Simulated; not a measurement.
# ThRu2 (MgCu2 type): other levels of theory at one geometry

An exercise on one series of results from a longer session: the logs are not shown, and one member is left open.

Program: an electronic-structure code. Level of theory: DFT at several levels, plane waves, PAW. These are calculated values, not measurements.

2 further runs of the same task are left out: 1 that didn't finish, 1 set aside as unsound or not needed.

## Starting point

It takes space group Fd-3m (No. 227, cubic). Conventional cell: a = 7.669 Å, b = 7.669 Å, c = 7.669 Å, α = 90.00°, β = 90.00°, γ = 90.00°. Around Th (site symmetry -43m) lie 12 Ru at 3.18 Å and 4 Th at 3.32 Å. Ru (site symmetry -3m) has 6 Ru at 2.71 Å as nearest neighbours.

Structure file:

```cif
data_structure
_symmetry_space_group_name_H-M 'P 1'
_symmetry_Int_Tables_number 1
_cell_length_a 5.4226
_cell_length_b 5.4226
_cell_length_c 5.4226
_cell_angle_alpha 60.000
_cell_angle_beta 60.000
_cell_angle_gamma 60.000
_cell_volume 112.75
loop_
_atom_site_label
_atom_site_type_symbol
_atom_site_fract_x
_atom_site_fract_y
_atom_site_fract_z
_atom_site_occupancy
Th1 Th 0.75000 0.75000 0.75000 1
Th2 Th 0.50000 0.50000 0.50000 1
Ru1 Ru 0.12500 0.12500 0.12500 1
Ru2 Ru 0.62500 0.12500 0.12500 1
Ru3 Ru 0.12500 0.62500 0.12500 1
Ru4 Ru 0.12500 0.12500 0.62500 1
```

An earlier run at PBE left this cell at 18.792 Å³/atom and 0.00 GPa (8×8×8 mesh), metallic.

Levels to run: PBE+SOC; r²SCAN; PBEsol; LDA. Hardware: 4 threads of Arm Neoverse V2, shared host.

Set-up of the first run:

Contents of input.yaml:

```yaml
crystal:
  lattice:
    - [0.0, 3.8343794287, 3.8343794287]
    - [3.8343794287, 0.0, 3.8343794287]
    - [3.8343794287, 3.8343794287, 0.0]
  atoms:
    - { symbol: Th, position: [0.75, 0.75, 0.75] }
    - { symbol: Th, position: [0.5, 0.5, 0.5] }
    - { symbol: Ru, position: [0.125, 0.125, 0.125] }
    - { symbol: Ru, position: [0.625, 0.125, 0.125] }
    - { symbol: Ru, position: [0.125, 0.625, 0.125] }
    - { symbol: Ru, position: [0.125, 0.125, 0.625] }
basis:
  ecutwfc: 420
  ecutrho_ratio: 4
kpoints:
  mp_grid: { grid: [8, 8, 8] }
hamiltonian:
  xc: pbe
scf:
  occupations: { method: gaussian, width: 0.05 }
output:
  forces: true
  stress: true
  eigenvalues: true
  populations: true
  hubbard: { sites: [{ species: Th, l: f }] }
  dos: { projected: true, de: 0.02 }
  write_density: true
  write_potential: true
  elf: true
  volumetric_format: npy
magnetization:
  noncollinear: true
  spin_orbit: true
```

Run with:

```
$ dft run input.yaml --threads 4 --pin off --max-ram 8192MiB --backend cpu --events-out ev --progress --plain --runs-dir out
```

Among the steps run: PBE+SOC; r²SCAN; PBEsol; LDA.

One of the session's tables, all rows but one given; the rest of the session is left out.

```
  level  pressure (GPa)
    PBE             0.0
    LDA           -10.5
 PBEsol               ?
PBE+SOC             0.0
 r²SCAN            -2.4
```

Estimate the missing values for PBEsol.

**Answer.** pressure (GPa): -6.9. In the column «pressure (GPa)» it lies between LDA (-10.5) and r²SCAN (-2.4).

The pressure runs from -10.5 GPa (LDA) to 0.0 GPa (PBE+SOC); a negative pressure means that level wants a smaller cell, a positive one a larger cell. Total energies of different levels have different zeros and can't be compared.

Wall time of the runs with 6 atoms in the input: LDA single point, 2.9 s; PBEsol single point, 2.9 s; r2SCAN single point, 7.2 s; PBE single point, 18 s; PBE single point with spin-orbit coupling, 31 s. They ran on 4 threads of Arm Neoverse V2. Each time covers all that its run computed. The machines were shared, so the times are rough. The program was a development build.
